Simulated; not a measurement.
Theory: DFT PBE, scalar-relativistic, plane waves, PAW. All cells share a 420 eV cutoff and Γ-centred k meshes spaced about 0.3 Å⁻¹ or finer (0.25 for metals, 2π included). No spin polarisation.

These are static total energies at zero pressure.

Two relaxed structures of Ca3Zr3N2:

A.

```cif
data_structure
_symmetry_space_group_name_H-M 'P-3m1'
_symmetry_Int_Tables_number 164
_cell_length_a 3.4532
_cell_length_b 3.4532
_cell_length_c 17.2991
_cell_angle_alpha 90.000
_cell_angle_beta 90.000
_cell_angle_gamma 120.000
_cell_volume 178.64
loop_
_atom_site_label
_atom_site_type_symbol
_atom_site_symmetry_multiplicity
_atom_site_Wyckoff_symbol
_atom_site_fract_x
_atom_site_fract_y
_atom_site_fract_z
_atom_site_occupancy
Ca1 Ca 2 d 0.66667 0.33333 0.30843 1
Ca2 Ca 1 b 0.00000 0.00000 0.50000 1
Zr1 Zr 1 a 0.00000 0.00000 0.00000 1
Zr2 Zr 2 d 0.33333 0.66667 0.13615 1
N1 N 2 d 0.33333 0.66667 0.92240 1
```

B.

```cif
data_structure
_symmetry_space_group_name_H-M 'P4/mmm'
_symmetry_Int_Tables_number 123
_cell_length_a 3.2939
_cell_length_b 3.2939
_cell_length_c 15.8708
_cell_angle_alpha 90.000
_cell_angle_beta 90.000
_cell_angle_gamma 90.000
_cell_volume 172.20
loop_
_atom_site_label
_atom_site_type_symbol
_atom_site_symmetry_multiplicity
_atom_site_Wyckoff_symbol
_atom_site_fract_x
_atom_site_fract_y
_atom_site_fract_z
_atom_site_occupancy
Ca1 Ca 2 g 0.00000 0.00000 0.69889 1
Ca2 Ca 1 d 0.50000 0.50000 0.50000 1
Zr1 Zr 1 a 0.00000 0.00000 0.00000 1
Zr2 Zr 2 h 0.50000 0.50000 0.86037 1
N1 N 2 g 0.00000 0.00000 0.14574 1
```

Question: Which would you expect to be lower, and how large is the difference?

Answer: A is lower, by 21 meV/atom. A has space group P-3m1 (No. 164), 22.3 Å³/atom and no gap on its mesh; B has space group P4/mmm (No. 123), 21.5 Å³/atom and no gap. The lower one is the more open, so pressure narrows the difference. In A, around Ca on a site of symmetry 3m lie 6 Ca at 3.45 Å, 3 Zr at 3.59 Å, 3 Ca at 3.87 Å and 1 N at 3.99 Å; around Zr on a site of symmetry -3m lie 6 N at 2.40 Å, 6 Zr at 3.09 Å and 6 Zr at 3.45 Å; N is surrounded by 3 Zr at 2.24 Å, 3 Zr at 2.40 Å, 9 N at 3.34–3.45 Å, 1 Zr at 3.70 Å and 1 Ca at 3.99 Å; 2 more sites not described. In B, around Ca on a site of symmetry 4mm lie 1 N at 2.47 Å, 4 Ca at 3.29 Å and 4 Zr at 3.46 Å; Zr on a site of symmetry 4/mmm is surrounded by 2 N at 2.31 Å and 12 Zr at 3.21–3.29 Å; around N lie 5 Zr at 2.31–2.33 Å and 1 Ca at 2.47 Å; 2 more sites not described. Both come from trial cells of a structure search.

The k mesh leaves some 4 meV/atom of noise in the energy of each metallic cell. A magnetic state wasn't ruled out in cells without spin, among them P4/mmm. Trial moments fell under 0.15 μB along the way in P-3m1; another start might hold them. With atoms moved at random, A and B came back.

Wall time of the runs, where recorded: PBE single point (2 runs, 8 atoms), 14 to 99 s each on one thread; PBE cell relaxation (2 runs, 8 atoms), 2.2 to 2.3 min each on one thread; PBE phonon run, 28 min on 3 threads. They ran on Intel Xeon at 2.7 GHz. Launch command of the longest: `dft run input.yaml --threads 3 --pin off --max-ram 7680MiB --backend cpu --events-out ev --progress --plain --runs-dir out`. This isn't a like-for-like benchmark. The hosts were shared with other jobs. The program was a development build.
